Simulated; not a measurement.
# VCo (P1): convergence with smearing width

Aim: find how far smearing width must go before the results for VCo settle, at PBEsol. This setting moves, with any that are tied to it; all else stays.

All numbers are computed with an electronic-structure code; they aren't measurements. Logs are shortened: lines on timing, memory, paths and dates and some standing lists are left out, and cuts for length are marked.

### Step 1. The cell of the first run

The typed cell holds 2 atoms: a = 3.123 Å, b = 3.123 Å, c = 3.123 Å, α = 60.00°, β = 60.00°, γ = 60.00°.

The cell was built by a generator and needn't be a form met in nature.

The cell isn't the ideal one: atoms moved at random, drawn with an rms of 0.05 Å.

### Step 2. With smearing width 0.3 eV

Contents of input.yaml:

```yaml
crystal:
  lattice:
    - [0.0, 2.20838481, 2.20838481]
    - [2.20838481, 0.0, 2.20838481]
    - [2.20838481, 2.20838481, 0.0]
  atoms:
    - { symbol: V, position: [0.48571, 0.510579, 0.487162], spin: 2.0 }
    - { symbol: Co, position: [0.000648, 0.000282, 0.002761], spin: 2.0 }
hamiltonian:
  xc: pbesol
  pseudopotentials: { kind: paw }
magnetization:
  spin_polarized: true
kpoints:
  mp_grid: { grid: [8, 8, 8] }
scf:
  occupations: { method: cold, width: 0.3 }
output:
  forces: true
  stress: true
  eigenvalues: true
```

Potentials or basis: built-in PAW.

Command:

```bash
$ dft run input.yaml --threads 2 --pin off --max-ram 5632MiB --backend cpu --events-out ev --progress --plain --runs-dir out
```

Output:

```text
Warning: RAYON_NUM_THREADS=2 ignored (pool sized by the plan → 2); use --threads N
Engine: dft, aarch64-unknown-linux-gnu
Pseudopotentials: kind: paw
Pseudopotential: V, paw, valence charge 13, recommended cutoff 420 eV (normal), V.paw
Pseudopotential: Co, paw, valence charge 17, recommended cutoff 420 eV (normal), Co.paw
Functional definition: PBEsol
  exchange = pbesol_x
  correlation = pbesol_c
Crystal: 2 atoms, lattice volume = 21.540 Å³
Basis set: ecut = 420 eV, 411 PW (Γ), exchange–correlation on 48×48×48 points (8 copies of the dense FFT grid, shifted against one another)
Bands: 21, of which v1, the nominal top of the filled ones, is band 15 counted from 1 (14 counted from 0)
Symmetry: 1 space group operations
Space group: P1 (ITA 1), of the structure as read, at distance tolerance 2.8e-5 Å
Magnetic group: BNS 1.1 (UNI 1), of the structure as read, at distance tolerance 2.8e-5 Å
k-points: 260 of 512 (time reversal used)
Non-local potential: V, projectors of the file, l = 0: 3, l = 1: 2, l = 2: 3, l = 3: 1
Non-local potential: Co, projectors of the file, l = 0: 3, l = 1: 2, l = 2: 3, l = 3: 1
PAW form: soft (Blöchl's): semilocal exchange-correlation on the pseudo side does not see the compensation charge
PAW frozen core: V, regenerated for the run's functional, and the local potential with it (the file was generated under x = pbe(κ = 0.804, μ = 0.2195149727645171), c = pbe(β = 0.06672455060314922))
PAW frozen core: Co, regenerated for the run's functional, and the local potential with it (the file was generated under x = pbe(κ = 0.804, μ = 0.2195149727645171), c = pbe(β = 0.06672455060314922))
PAW one-centre angular grid: V, 590 points (default); XC on 64 Gauss nodes
PAW one-centre angular grid: Co, 590 points (default); XC on 64 Gauss nodes
Initial density: superposition of atomic densities (chi_scale 0.1, normalization cell)
Starting moments: Σ|m| = 4 μB on 2 of 2 sites
Initial wavefunctions: pseudopotential atomic-orbital guess
Functional: x = pbesol(κ = 0.804, μ = 0.12345679012345678), c = pbesol(β = 0.046)
SCF iter   1: F=—  HF=-7975.798171 eV  |F-HF|=—  |Δ(HF+E_count)|=         —  Δρ=2.54e-1 (↑2.54e-1 ↓1.71e-1)  dr2=1.91e0  dr2_m=8.61e0  M=0.289 μB ∫|m|=0.311 μB  β_m=0.30  ethr=3.10e-3  ⟨swp⟩=4.5  Hψ=39090  notcnv=0
Mixer restart at iter 1: flushing history
preconditioner: auto → Kerker (q_TF=auto, 2.883 Å⁻¹)  [metal: Δε(μ)=0.015 eV  Ē_g=6.979 eV  σ=0.300 eV  W_gap=0.03  n_scr=14 (ndim 8)  ℏωp=29.9 eV  f_vac=0.000  D(μ)=1.52/eV (n_scr^D=14)]
spin=Collinear: Kerker preconditioning applied to the charge; magnetization (m = ρ↑ − ρ↓) channel mixes plain (no charge-response kernel on spin).
SCF iter   2: F=—  HF=-7975.257934 eV  |F-HF|=—  |Δ(HF+E_count)|=   5.40e-1  Δρ=1.64e-1 (↑1.64e-1 ↓1.49e-1)  dr2=7.22e-1  dr2_m=4.64e0  M=0.211 μB ∫|m|=0.227 μB  β_m=0.65  ethr=3.10e-3  ⟨swp⟩=2.4  Hψ=19919  notcnv=0  defer=227
[... 17 lines left out ...]
WARN: the starting moments were not kept: the SCF closed with an absolute magnetisation of 6.9e-6 μB, where they sum to 4 μB in size (2 sites). That is at most 0.1 of that sum. Measured as dr2_m measures the in/out step, that magnetisation stands 3.7e-11 eV from none, at or under the dr2_threshold of 1.0e-7 eV: it is no larger than a step whose dr2_m would equal this threshold. The system may hold no moment; this SCF shows only that its start led to no more than that. To try another start: raise the starting moments (crystal.atoms[].spin, magnetization.per_species, magnetization.initial_magnetization, or on a non-collinear deck that types none of these the spinor_matrix: blocks that start its atoms; where the total moment is fixed, keep their sum and leave initial_magnetization as it is; typed ones take the place of any that the run laid by itself, positive ones on a crystal's lanthanoids without a Hubbard term where scf.initial_density.shell_occupations: [] is typed) or, if the notice of its spin-set hold's release reads "site moments contracting" or "site moments show no strong build", lengthen the hold (scf.mixing.spin_hold: { on: { confirm: 4 } }). Each may lead to a state that holds a moment. A second SCF, from the converged charge density, with the starting moments and any scf.initial_density.shell_occupations laid on it anew, would have followed, and was not run: the deck does not ask for one (magnetization.retry_lost_moments is false, the default). To let it run, set magnetization.retry_lost_moments: true and run the deck again, where that key's refused combinations let it; where memory then withholds it, that run's warning says so.
this state was not tested for a lower state beside it, because cold or Methfessel-Paxton smearing, or corrected tetrahedra, fill the levels in a way that the test cannot read (fill_not_monotonic; see scf.lower_state_search)
SCF converged after 15 iterations
Magnetization: 0.0000 μB (15.0000 up, 15.0000 down)
Absolute magnetization: 0.0000 μB (∫|ρ↑−ρ↓|, with the PAW one-centre terms)
Spin contamination: 0.0000 ħ² per cell (⟨S²⟩ above its minimum at these occupations)
Per-site moments (μB) at R_I (Å): [(2.932541016579264e-6, 0.883164113876514), (-3.0424452057151692e-6, 0.883164113876514)]
Free energy (F): -7977.024415 eV
Harris-Foulkes:  -7977.024415 eV  (|F-HF|=1.04e-9)
Internal energy: -7977.033692 eV  (E = F + TS)
E sigma→0 (E₀):  -7977.027508 eV
Entropy (-TS):   0.009276 eV (4.638 meV/atom)
Fermi energy:    20.531669 eV
Step filling:    the computed levels leave a gap of 0.0000 eV = 0.0 smearing widths at the electron count; against every level under it full and every level over it empty, smearing changes F+E_penalty+E_count by +7.871 meV and its σ→0 estimate by +4.779 meV
--- Per-component energies (eV) ---
  E_band       = -324.140460
  E_kinetic    = 806.972048
  E_local      = -3780.428752  (includes V_loc(G=0)·N_el)
  E_nonlocal   = 417.871675
  E_hartree    = 1653.009162
  E_xc         = -291.059009
  E_vxc        = -374.532863  (∫ρ·V_xc dr)
  E_paw        = -2577.045536  (= ΣΔE_a)
  E_vpaw       = -700.043320  (= ΣTr[D̂ρ^β])
  E_aug_tail   = 0.000263  (compensation charges beyond the density's cutoff)
  E_ewald      = -4206.691641
  E_core_change = 0.338098  (= ΣΔE_core)
  E_smearing   = 0.009276  (= −TS)
  E_closure    = 0.000000  (closes the sum)
  Σ components = -7977.024415   (vs F -7977.024415, Δ=0.00e0)
--- Forces (eV/Å), atoms counted from 1 ---
  atom   1  V      0.10767525     0.62613043     0.09424521
  atom   2  Co    -0.10767466    -0.62612719    -0.09424472
  max |Σ_I F_I| component: 3.24e-6 eV/Å
--- Stress (GPa, compression-positive) ---
       38.824584      -0.153374      -0.023239
       -0.153374      39.580925      -0.134246
       -0.023239      -0.134246      38.818738
  P = ⅓ Tr σ = 39.0747 GPa (390.747 kbar)
--- Band table (eV; the first three rows and the last of 520) ---
  k-point 0 ↑: bands = ["-74.5148", "-43.5569", "-38.0065", "-37.9933", "-37.9928", "-17.4653", "-17.4591", "-17.4589", "11.9914", "16.1249", "16.1317", "16.3342", "16.3347", "16.3574", "22.5590", "22.5831", "22.5864", "24.2179", "24.2260", "32.2193", "35.2220"]
  k-point 1 ↑: bands = ["-74.5143", "-43.5571", "-38.0063", "-37.9934", "-37.9915", "-17.4984", "-17.4723", "-17.4683", "12.4160", "16.2497", "16.3097", "16.3651", "16.5652", "16.5777", "22.3002", "22.4132", "22.4285", "23.7539", "23.7637", "32.2350", "33.6942"]
  k-point 2 ↑: bands = ["-74.5131", "-43.5576", "-38.0064", "-37.9945", "-37.9872", "-17.5863", "-17.4953", "-17.4911", "13.5879", "16.2448", "16.8438", "16.8774", "17.1790", "17.1986", "21.6304", "21.8124", "21.8623", "22.7723", "22.7968", "29.2073", "34.4487"]
  k-point 259 ↓: bands = ["-74.5115", "-43.5581", "-38.0077", "-37.9964", "-37.9796", "-17.7084", "-17.5280", "-17.5235", "16.1015", "16.1297", "18.0845", "18.1016", "18.8769", "18.8951", "19.4950", "19.5315", "21.1031", "21.7004", "21.7277", "24.2908", "35.7217"]
```

Wall time 20 s (2 threads of Arm Neoverse V2, shared host); peak memory 0.52 GiB.

What came out:

```yaml
Free_energy: -7977.0244 eV
Pressure: 39.1 GPa
Largest_force: 0.642 eV/Å
Band_gap_on_the_k_mesh: none (metal or under the smearing width)
Net_moment: 0.00 μB per cell
Absolute_moment: 0.00 μB per cell
```

### Step 3. With smearing width 0.2 eV

input.yaml, as its differences from that of step 2:

```diff
@@ -16,3 +16,3 @@
 scf:
-  occupations: { method: cold, width: 0.3 }
+  occupations: { method: cold, width: 0.2 }
 output:
```

Potentials or basis: built-in PAW.

Command:

```bash
$ dft run input.yaml --threads 2 --pin off --max-ram 5632MiB --backend cpu --events-out ev --progress --plain --runs-dir out
```

Run time: 23 s. Hardware: 2 threads of Arm Neoverse V2, shared host; peak memory 0.52 GiB.

What came out:

| Item | Value |
| --- | --- |
| Free energy | -7977.0273 eV |
| Pressure | 39.1 GPa |
| Largest force | 0.654 eV/Å |
| Band gap on the k mesh | none (metal or under the smearing width) |
| Net moment | 0.00 μB per cell |
| Absolute moment | 0.00 μB per cell |

### Step 4. With smearing width 0.15 eV

input.yaml, as its differences from that of step 3:

```diff
@@ -16,3 +16,3 @@
 scf:
-  occupations: { method: cold, width: 0.2 }
+  occupations: { method: cold, width: 0.15 }
 output:
```

Command:

```bash
$ dft run input.yaml --threads 2 --pin off --max-ram 5632MiB --backend cpu --events-out ev --progress --plain --runs-dir out
```

Run time: 22 s. Hardware: 2 threads of Arm Neoverse V2, shared host; peak memory 0.53 GiB.

Results:

| Item | Value |
| --- | --- |
| Free energy | -7977.0287 eV |
| Pressure | 39.1 GPa |
| Largest force | 0.657 eV/Å |
| Band gap on the k mesh | none (metal or under the smearing width) |
| Net moment | 0.00 μB per cell |
| Absolute moment | 0.00 μB per cell |

### Step 5. With smearing width 0.1 eV

input.yaml, as its differences from that of step 4:

```diff
@@ -16,3 +16,3 @@
 scf:
-  occupations: { method: cold, width: 0.15 }
+  occupations: { method: cold, width: 0.1 }
 output:
```

Command:

```bash
$ dft run input.yaml --threads 2 --pin off --max-ram 5632MiB --backend cpu --events-out ev --progress --plain --runs-dir out
```

Run time: 21 s. Hardware: 2 threads of Arm Neoverse V2, shared host; peak memory 0.53 GiB.

Results:

```yaml
Free_energy: -7977.0303 eV
Pressure: 39.1 GPa
Largest_force: 0.655 eV/Å
Band_gap_on_the_k_mesh: none (metal or under the smearing width)
Net_moment: 0.00 μB per cell
Absolute_moment: 0.00 μB per cell
```

### Step 6. With smearing width 0.05 eV

input.yaml, as its differences from that of step 5:

```diff
@@ -16,3 +16,3 @@
 scf:
-  occupations: { method: cold, width: 0.1 }
+  occupations: { method: cold, width: 0.05 }
 output:
```

Potentials or basis: built-in PAW.

Command:

```bash
$ dft run input.yaml --threads 2 --pin off --max-ram 5632MiB --backend cpu --events-out ev --progress --plain --runs-dir out
```

Wall time 20 s (2 threads of Arm Neoverse V2, shared host); peak memory 0.53 GiB.

Results (log left out):

* Free energy: -7977.0320 eV
* Pressure: 39.1 GPa
* Largest force: 0.666 eV/Å
* Band gap on the k mesh: none (metal or under the smearing width)
* Net moment: 0.00 μB per cell
* Absolute moment: 0.00 μB per cell

### Step 7. With smearing width 0.025 eV

input.yaml, as its differences from that of step 6:

```diff
@@ -16,3 +16,3 @@
 scf:
-  occupations: { method: cold, width: 0.05 }
+  occupations: { method: cold, width: 0.025 }
 output:
```

Command:

```bash
$ dft run input.yaml --threads 2 --pin off --max-ram 5632MiB --backend cpu --events-out ev --progress --plain --runs-dir out
```

Run time: 20 s. Hardware: 2 threads of Arm Neoverse V2, shared host; peak memory 0.54 GiB.

Results (log left out):

```yaml
Free_energy: -7977.0322 eV
Pressure: 39.1 GPa
Largest_force: 0.673 eV/Å
Band_gap_on_the_k_mesh: none (metal or under the smearing width)
Net_moment: 0.00 μB per cell
Absolute_moment: 0.00 μB per cell
```

### Step 8. With smearing width 0.01 eV

input.yaml, as its differences from that of step 7:

```diff
@@ -16,3 +16,3 @@
 scf:
-  occupations: { method: cold, width: 0.025 }
+  occupations: { method: cold, width: 0.01 }
 output:
```

Command:

```bash
$ dft run input.yaml --threads 2 --pin off --max-ram 5632MiB --backend cpu --events-out ev --progress --plain --runs-dir out
```

Wall time 45 s (2 threads of Arm Neoverse V2, shared host); peak memory 0.53 GiB.

It converged, with:

```yaml
Free_energy: -7977.0322 eV
Pressure: 39.1 GPa
Largest_force: 0.673 eV/Å
Band_gap_on_the_k_mesh: none (metal or under the smearing width)
Net_moment: -0.01 μB per cell
Absolute_moment: 0.01 μB per cell
```

### Step 9. With smearing width 0.005 eV

input.yaml, as its differences from that of step 8:

```diff
@@ -16,3 +16,3 @@
 scf:
-  occupations: { method: cold, width: 0.01 }
+  occupations: { method: cold, width: 0.005 }
 output:
```

Potentials or basis: built-in PAW.

Command:

```bash
$ dft run input.yaml --threads 2 --pin off --max-ram 5632MiB --backend cpu --events-out ev --progress --plain --runs-dir out
```

It took 30 s on 2 threads of Arm Neoverse V2, shared host; peak memory 0.54 GiB.

It converged, with:

```
Free energy            : -7977.0323 eV
Pressure               : 39.1 GPa
Largest force          : 0.674 eV/Å
Band gap on the k mesh : none (metal or under the smearing width)
Net moment             : 0.01 μB per cell
Absolute moment        : 0.01 μB per cell
```

### Step 10. Result

| smearing width | energy less the tightest run, at zero smearing (meV/atom) | pressure (GPa) | largest force (eV/Å) | absolute moment (μB) | SCF cycles | CPU time (s) | peak memory (GiB) |
| --- | --- | --- | --- | --- | --- | --- | --- |
| 0.3 eV | 2.38 | 39.07 | 0.642 | 0.00 | 15 | 39 | 0.52 |
| 0.2 eV | 1.61 | 39.09 | 0.654 | 0.00 | 15 | 45 | 0.52 |
| 0.15 eV | 1.07 | 39.10 | 0.657 | 0.00 | 14 | 43 | 0.53 |
| 0.1 eV | 0.37 | 39.11 | 0.655 | 0.00 | 13 | 39 | 0.53 |
| 0.05 eV | -0.01 | 39.13 | 0.666 | 0.00 | 14 | 40 | 0.53 |
| 0.025 eV | 0.02 | 39.14 | 0.673 | 0.00 | 14 | 39 | 0.54 |
| 0.01 eV | 0.00 | 39.15 | 0.673 | 0.01 | 29 | 89 | 0.53 |
| 0.005 eV | 0.00 | 39.15 | 0.674 | 0.01 | 22 | 58 | 0.54 |

Against the tightest run, the energy stays within 1 meV/atom from 0.1 eV on; the pressure stays within 0.1 GPa from 0.3 eV on; the largest force stays within 0.005 eV/Å from 0.025 eV on; the absolute moment stays within 0.02 μB from 0.3 eV on. Narrower smearing needs a denser k mesh, so at a fixed mesh the narrowest width isn't the most accurate. The tightest run that finished is the yardstick and may itself not be fully converged.

Caveats: the starting moments collapsed, and a magnetic state may lie lower; the PAW data sets come from PBE, with cores solved anew for the run's functional, which leaves a small shift of forces and pressure; the starting moments weren't kept.
